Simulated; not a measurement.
Method: DFT PBE, scalar-relativistic, plane waves, PAW. Cutoff 420 eV, Γ-centred meshes of about 0.25 Å⁻¹ or finer for metals and 0.3 Å⁻¹ for insulators (2π included), Gaussian smearing. No spin polarisation.

All energies are static (0 K, no zero-point motion).

Two forms of Mg5SiN2 were relaxed alike.

A.

Space group I-4m2 (No. 119). a = 3.953 Å, b = 3.953 Å, c = 16.756 Å, α = 90.00°, β = 90.00°, γ = 90.00°
```json
{"atom": "Mg", "site": "4f", "symmetry": "2mm.", "x": "0.5000", "y": "0.0000", "z": "0.4127"}
{"atom": "Mg", "site": "4f", "symmetry": "2mm.", "x": "0.0000", "y": "0.5000", "z": "0.3721"}
{"atom": "Mg", "site": "2d", "symmetry": "-4m2", "x": "0.5000", "y": "0.0000", "z": "0.2500"}
{"atom": "Si", "site": "2a", "symmetry": "-4m2", "x": "0.0000", "y": "0.0000", "z": "0.0000"}
{"atom": "N", "site": "4e", "symmetry": "2mm.", "x": "0.0000", "y": "0.0000", "z": "0.3302"}
```

B.

Space group Cmcm (No. 63). a = 3.716 Å, b = 11.279 Å, c = 13.588 Å, α = 90.00°, β = 90.00°, γ = 90.00°
```csv
atom,site,symmetry,x,y,z
Mg,8f,m..,0.0000,0.0330,0.4075
Mg,8f,m..,0.0000,0.2909,0.4330
Mg,4c,m2m,0.5000,0.3345,0.2500
Si,4c,m2m,0.0000,0.1630,0.2500
N,8f,m..,0.5000,0.3638,0.4635
```

Question: Which would you expect to be lower, and how large is the difference?

Answer: B is lower, by 109 meV/atom. A has space group I-4m2 (No. 119), 16.4 Å³/atom and no gap on its mesh; B has space group Cmcm (No. 63), 17.8 Å³/atom and no gap. Counting Mg or Si atoms around N (for each partner element, those within 1.25 times its shortest distance or 1.15 times the sum of covalent radii, where it is the nearest in units of that sum or under 1.3; a plus sign parts groups by distance over the sum of covalent radii), A has N 2+4 and B has N 5. The lower one is the more open, so pressure narrows the difference. In A, Mg on a site of symmetry 2mm is surrounded by 2 N at 2.41 Å, 2 Si at 2.46 Å and 5 Mg at 2.73–2.88 Å; Si has 4 Mg at 2.46 Å and 4 Mg at 2.92 Å; N has 2 Mg at 2.10 Å and 4 Mg at 2.39–2.41 Å; 2 more sites not described. In B, Mg on a site of symmetry m is surrounded by 2 N at 2.05–2.10 Å, 1 Si at 2.59 Å, 1 Mg at 2.62 Å, 1 Mg at 2.93 Å and 1 Mg at 3.10 Å; around Si lie 4 Mg at 2.59–2.68 Å and 2 Mg at 2.87 Å; around N lie 4 Mg at 2.05–2.10 Å, 1 Mg at 2.24 Å and 1 Mg at 2.92 Å; 2 more sites not described. Both come from trial cells of a structure search.

Trial moments fell under 0.15 μB along the way in I-4m2 and Cmcm; another start might hold them. Cells relaxed within their symmetry can be saddle points.

Wall-clock times with 8 to 16 atoms in the input, where recorded: PBE single point (4 runs), 47 s to 1.8 min each; PBE cell relaxation (2 runs), 5.2 to 9.6 min each. They ran on one thread of Intel Xeon Platinum 8259CL (Skylake/Cascade Lake). Launch command: `dft run input.yaml --threads 1 --pin off --max-ram 2560MiB --backend cpu --events-out ev --progress --plain --runs-dir out`. Each time covers all that its run computed. The hosts were shared, so the times are rough. The program was a development build.
